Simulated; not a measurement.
Ga₂SbP under pressure

The calculation used an electronic-structure code, DFT PBE, scalar-relativistic, plane waves, PAW. Cutoff 420 eV, 12×12×6 k-points (Γ-centred), Fermi-Dirac smearing of 0.15 eV. No spin polarisation. Phonons by linear response, acoustic sum rule imposed.

The cell, relaxed at this level:
```cif
data_structure
_symmetry_space_group_name_H-M 'P3m1'
_symmetry_Int_Tables_number 156
_cell_length_a 4.1311
_cell_length_b 4.1311
_cell_length_c 6.8402
_cell_angle_alpha 90.000
_cell_angle_beta 90.000
_cell_angle_gamma 120.000
_cell_volume 101.10
loop_
_atom_site_label
_atom_site_type_symbol
_atom_site_symmetry_multiplicity
_atom_site_Wyckoff_symbol
_atom_site_fract_x
_atom_site_fract_y
_atom_site_fract_z
_atom_site_occupancy
Ga1 Ga 1 a 0.00000 0.00000 0.52445 1
Ga2 Ga 1 c 0.66667 0.33333 0.97785 1
Sb1 Sb 1 c 0.66667 0.33333 0.37151 1
P1 P 1 a 0.00000 0.00000 0.87419 1
```

The cell was built by swapping an element in a database structure (itself possibly hypothetical) and relaxing; it need not be the stable form of this composition. In a metal, frequencies and elastic constants depend on the k mesh and the smearing, soft modes and shear constants most. Spin–orbit coupling is left out, which matters for heavy elements. A semilocal functional can close a gap that the real compound has.

The cell is relaxed again at 3 and 10 GPa. How do volume, gap and optical modes at Γ (cm⁻¹, counted from the lowest optical one; a degenerate one stands once) change?

Results:

```csv
,0 GPa,3 GPa,10 GPa
V/V0,1.000,0.952,0.874
gap (eV),0.00,0.00,0.00
mode 1,53,47,30
mode 3,184,192,204
mode 4,197,212,239
mode 5,220,232,252
mode 7,284,306,349
mode 9,325,345,382
```

Timing: 3 timed runs behind this (PBE phonon) took 3.1 to 5.3 min of wall time each, on 2 threads of virtual AMD Turin (Zen 5). Launch command: `dft run input.yaml --threads 2 --pin off --max-ram 6144MiB --backend cpu --events-out ev --progress --plain --runs-dir out`. The hosts were shared, so the times are rough. The program was a development build.
